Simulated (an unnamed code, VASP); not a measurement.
TaS2 in VASP and in the unnamed code

File INCAR:

```
ALGO = Normal
DIPOL = 0.5 0.5 0.380
EDIFF = 1E-6
ENCUT = 520
GGA = PS
GGA_COMPAT = False
IDIPOL = 3
ISIF = 2
ISMEAR = 0
LASPH = True
LCHARG = True
LDIPOL = True
LMAXMIX = 4
LNONCOLLINEAR = True
LORBIT = 11
LORBMOM = True
LREAL = False
LSORBIT = True
LVACPOTAV = True
LVHAR = True
LWAVE = False
MAGMOM = 0 0 0 0 0 0 0 0 0
NBANDS = 36
NELM = 150
PREC = Accurate
SIGMA = 0.04
```

Contents of KPOINTS:

```
k-points
0
Gamma
  12 12 1
```

The input POSCAR:

```
TaS2
1.0
    3.2356011325      0.0000000000      0.0000000000
   -1.6178005663      2.8021127773      0.0000000000
    0.0000000000      0.0000000000     24.5200000000
S Ta
2 1
Direct
    0.6666666667      0.3333333333      0.3157666607
    0.6666666667      0.3333333333      0.4443318284
    0.3333333333      0.6666666667      0.3803559441
```

Input for the unnamed code:

```yaml
crystal:
  lattice:
    - [3.2356011325, 0.0, 0.0]
    - [-1.6178005663, 2.8021127773, 0.0]
    - [0.0, 0.0, 24.52]
  atoms:
    - { symbol: S, position: [0.6666666667, 0.3333333333, 0.3157666607] }
    - { symbol: Ta, position: [0.3333333333, 0.6666666667, 0.3803559441] }
    - { symbol: S, position: [0.6666666667, 0.3333333333, 0.4443318284] }
basis:
  ecutwfc: 420
kpoints:
  mp_grid: { grid: [12, 12, 1] }
hamiltonian:
  xc: pbesol
  pseudopotentials: { kind: paw_fr, paw: { folder: soft_1 } }
scf:
  occupations: { method: gaussian, width: 0.04 }
  n_extra_bands: 14
  max_iter: 160
output:
  forces: true
  eigenvalues: true
  write_density: true
  write_potential: true
  elf: true
  volumetric_format: npy
magnetization:
  noncollinear: true
  spin_orbit: true
efield:
  axis: 3
  dipole_correction: true
```

Alike in both runs: task single point; functional PBEsol; k mesh 12 × 12 × 1; occupations gaussian, width 0.04 eV; non-collinear spin, spin-orbit coupling.

|  | VASP | unnamed code |
| --- | --- | --- |
| version | VASP 6.6.1 | unnamed code |
| potentials or method | VASP PAW PBE potentials, release 64 (S, Ta_pv) | plane waves, PAW |
| plane-wave cutoff (eV) | 520 | 420 |
| valence electrons in the cell | 23 | 25 |

|  | VASP | unnamed code | unnamed code less VASP |
| --- | --- | --- | --- |
| gap on the k mesh at the Fermi level (eV) | none | none | - |
| rms of the force components (eV/Å) | 0.082 | 0.078 | -0.0040 |
| net moment per atom (μB) | 0.00 | 0.00 | 0.000 |

A gap of «none» marks a metal or a gap that the smearing closes. The two sets of potentials don't hold the same shells in valence. The unnamed code warned: «pseudo_functional_mismatch».

Caveats: the PAW data sets were made with another functional, which shifts forces and pressure a little (VASP).

Time and hardware:

|  | VASP | unnamed code |
| --- | --- | --- |
| wall time | not given | 14 s |
| run on | 1 core | 2 threads |
| processor | Intel Xeon 6975P-C (Granite Rapids) | AMD EPYC 9R45 (Zen 5) |
| launch command | `mpirun -np 1 vasp_ncl > vasp.out` | `dft run input.yaml --threads 2 --pin off --max-ram 5120MiB --backend cpu --events-out ev --progress --plain --runs-dir out` |

Each run was timed once on a host shared with other jobs, which can slow it. A run may also have computed things that aren't shown. The unnamed code was a development build.
